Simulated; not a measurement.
## Relaxing Au3Br

Level of theory: DFT PBE, scalar-relativistic, plane waves, PAW. Cutoff 420 eV, Γ-centred k mesh, Gaussian smearing, no spin polarisation in the final step.

Au3Br was placed on the ReO3 structure type (Pm-3m, No. 221), with Br in place of Re, Au in place of O, at a guessed volume.

```
CELL_PARAMETERS angstrom
4.75108 0.00000 0.00000
0.00000 4.75108 0.00000
0.00000 0.00000 4.75108
ATOMIC_POSITIONS crystal
Au 0.50000 0.00000 0.00000
Au 0.00000 0.50000 0.00000
Au 0.00000 0.00000 0.50000
Br 0.00000 0.00000 0.00000
```

Cell and atoms relax at zero pressure; the relaxation can't lower the symmetry of the start. After a coarse first stage the cell is made exact in the group found at 0.06 Å.

Energies over the elements count from the elements' standard structures at the same level, with no empirical corrections.

**Question.** Which crystal results?

**Answer.** It keeps Pm-3m (No. 221). The result has the ReO3 structure. Conventional cell: a = 5.288 Å. Au is coordinated by 2 Br at 2.64 Å; Br has 6 Au at 2.64 Å.

```xyz
4
Lattice="5.2876 0.0000 0.0000 0.0000 5.2876 0.0000 0.0000 0.0000 5.2876" Properties=species:S:1:pos:R:3 pbc="T T T"
Au    2.6438    0.0000    0.0000
Au    0.0000    2.6438    0.0000
Au    0.0000    0.0000    2.6438
Br    0.0000    0.0000    0.0000
```

**Question.** What are its volume, energy, density and gap?

**Answer.** The volume per atom is 36.96 Å³ and the density is 7.53 g/cm³. The energy over the elements is 1.00 eV/atom. The gap on the 10×10×10 mesh is 0 eV (a metal).

The final run used a 10×10×10 mesh on its 4-atom cell and 0.10 eV smearing. For metals, differences of a few meV/atom aren't resolved. Spin–orbit coupling is left out. Symmetry constrained the relaxation, so the result can be a saddle point.

Cost: 3 runs of about 0.59 core-minutes in all, on Intel Xeon 6975P-C (Granite Rapids) (shared hosts).